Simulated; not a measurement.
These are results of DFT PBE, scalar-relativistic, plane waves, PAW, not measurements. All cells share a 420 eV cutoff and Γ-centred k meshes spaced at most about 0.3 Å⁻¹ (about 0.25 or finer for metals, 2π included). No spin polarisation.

These are static total energies at zero pressure.

Compare these two cells of Bi2Pb3, each relaxed at this level.

A.

Space group P4mm (No. 99). a = 4.760 Å, b = 4.760 Å, c = 7.981 Å, α = 90.00°, β = 90.00°, γ = 90.00°
| atom | site | symmetry | x | y | z |
| --- | --- | --- | --- | --- | --- |
| Bi | 2c | 2mm. | 0.5000 | 0.0000 | 0.9358 |
| Pb | 2c | 2mm. | 0.5000 | 0.0000 | 0.5352 |
| Pb | 1a | 4mm | 0.0000 | 0.0000 | 0.2367 |

B.

Space group R32:H (No. 155). a = 8.225 Å, b = 8.225 Å, c = 10.439 Å, α = 90.00°, β = 90.00°, γ = 120.00°
| atom | site | symmetry | x | y | z |
| --- | --- | --- | --- | --- | --- |
| Bi | 6c | 3. | 0.3333 | 0.6667 | 0.9211 |
| Pb | 9e | .2 | 0.0754 | 0.6667 | 0.1667 |

Question: Which form is favoured at zero pressure, and by what margin per atom?

Answer: B is lower, by 7 meV/atom. A has space group P4mm (No. 99), 36.2 Å³/atom and no gap on its mesh; B has space group R32 (No. 155), 40.8 Å³/atom and no gap. Counting all near atoms (those within 1.25 times the shortest distance at each site; a slash parts the counts of unlike sites), A has Bi 7, Pb 7/8 and B has Bi 6, Pb 8. The lower one is the more open, so pressure narrows the difference. Even the lower one lies +0.10 eV/atom against the reference forms of the elements (uncorrected), so neither is stable at this level. Both come from invented guesses. The lowest form computed isn't among them: it has space group P-1 (No. 2), 35.8 Å³/atom and lies 37 meV/atom below the best shown.

The k mesh leaves some 4 meV/atom of noise in the energy of each metallic cell. These runs have no spin–orbit coupling, which can matter for Bi and Pb. Cells relaxed within their symmetry can be saddle points. Some candidate types were left out of the draw beforehand, so a known form may be missing.
